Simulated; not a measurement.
# V2MoS6: stable or not

It was reached by relaxing an invented guess, and it needn't be the stable form of this composition.

These are results of an electronic-structure code, DFT PBE, scalar-relativistic, plane waves, PAW, not measurements. Plane waves to 420 eV, a 12×6×6 mesh through Γ for the 9-atom cell and 0.10 eV Gaussian smearing; no spin polarisation.

```cif
data_structure
_symmetry_space_group_name_H-M 'P 1'
_symmetry_Int_Tables_number 1
_cell_length_a 8.4838
_cell_length_b 8.4838
_cell_length_c 6.8708
_cell_angle_alpha 95.448
_cell_angle_beta 95.448
_cell_angle_gamma 21.616
_cell_volume 181.32
loop_
_atom_site_label
_atom_site_type_symbol
_atom_site_fract_x
_atom_site_fract_y
_atom_site_fract_z
_atom_site_occupancy
V1 V 0.15272 0.15272 0.49713 1
V2 V 0.84728 0.84728 0.50287 1
Mo1 Mo 0.50000 0.50000 0.50000 1
S1 S 0.60325 0.60325 0.26980 1
S2 S 0.27115 0.27115 0.30718 1
S3 S 0.93483 0.93483 0.26817 1
S4 S 0.06517 0.06517 0.73183 1
S5 S 0.72885 0.72885 0.69282 1
S6 S 0.39675 0.39675 0.73020 1
```

Energies over the elements count from the elements' standard structures at the same level, with no fitted energy shifts.

Question: These tests were run: energy against the elements; phonons on a 2×1×1 q mesh. What do they show?

Answer:

```
                       test                            result
energy against the elements                     −0.81 eV/atom
  phonons on a 2×1×1 q mesh  imaginary modes down to 84i cm⁻¹
```

It fails one test: phonons on a 2×1×1 q mesh. So it isn't even a local minimum.

The end has P-1 (No. 2) at a tolerance of 0.01 Å; the cell shown is made exact in the group found at 0.05 Å. No dispersion correction is applied, so the spacing and binding between layers, chains or molecules are poorly described. No Hubbard U is applied to the 3d shell of V. The reference form of S is held partly by dispersion forces, which this level lacks. Trial moments died out on the coarse mesh, so the last step has no spin; another magnetic start might hold. The run for the phonons used a 12×6×6 k mesh and Fermi–Dirac smearing of 0.15 eV.

Wall-clock times, where recorded: PBE single point (9 atoms), 34 s; PBE cell relaxation (3 runs, 9 atoms), 22 s to 14 min each; PBE phonon run, 34 min. They ran on 4 threads of Intel Xeon at 2.7 GHz. Launch command: `dft run input.yaml --threads 4 --pin off --max-ram 8192MiB --backend cpu --events-out ev --progress --plain --runs-dir out`. Each time covers all that its run computed. The hosts were shared with other jobs. The program was a development build.
